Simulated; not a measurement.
Nb2O5 — electric field gradients

The cell is a structure deposited in the COD whose atoms were relaxed with PBE, the cell held.

Space group C2/c (No. 15); a = 12.7300, b = 4.8800, c = 5.5600 Å, β = 105.05°.

```csv
site,Wyckoff,site symmetry,x,y,z
Nb,8f,1,0.6396,0.2586,0.2479
O5,8f,1,0.3922,0.9437,0.0334
O9,8f,1,0.7943,0.0723,0.3718
O13,4e,2,0.5000,0.4029,0.2500
```

One atom of each set is listed; the run and its k-mesh use a cell of 14 atoms with edges of 6.82, 6.82, 5.56 Å.

Computed with an electronic-structure code: DFT, PBEsol, plane waves and PAW, scalar-relativistic, 420 eV cutoff, Γ-centred 5×5×5 k-points, Fermi–Dirac smearing 0.02 eV.

C_Q = eQV_zz/h, which is 24.18 MHz for Q = 1 b and V_zz = 10²¹ V/m²; η = (V_xx − V_yy)/V_zz. ν_Q = 3|C_Q|/[2I(2I − 1)].

Nb-93: I = 9/2, Q = -320.0 mb; ¹⁷O: I = 5/2, Q = -25.58 mb. Nuclear quadrupole moments: year-2017 set (Pyykkö).

| site | atoms | first shell | C_Q (MHz) | η | ν_Q (MHz) |
| --- | --- | --- | --- | --- | --- |
| Nb | 4 | 6 O at 1.80–2.22 Å | -48.5 | 0.47 | 2.02 |
| O5 | 4 | 2 Nb at 1.80–2.06 Å, angle 152° | -0.745 | 0.51 | 0.112 |
| O9 | 4 | 3 Nb at 1.95–2.22 Å | 2.01 | 0.27 | 0.302 |
| O13 | 2 | 2 Nb at 1.91 Å, angle 137° | 1.27 | 0.81 | 0.191 |

Without spin–orbit coupling (the program notes it for Nb) the gradients can shift by some per cent, and by up to a factor of two, as the program warns.

Time and hardware: the run behind this (14 atoms in its input) took 6.8 s (wall time) on 4 threads of Intel Xeon Platinum 8488C (Sapphire Rapids), with a peak memory of 0.89 GiB. The command was `dft run input.yaml --threads 4 --pin off --max-ram 8192MiB --backend cpu --events-out ev --progress --plain --runs-dir out`. The host was shared with other jobs. The program was a development build.
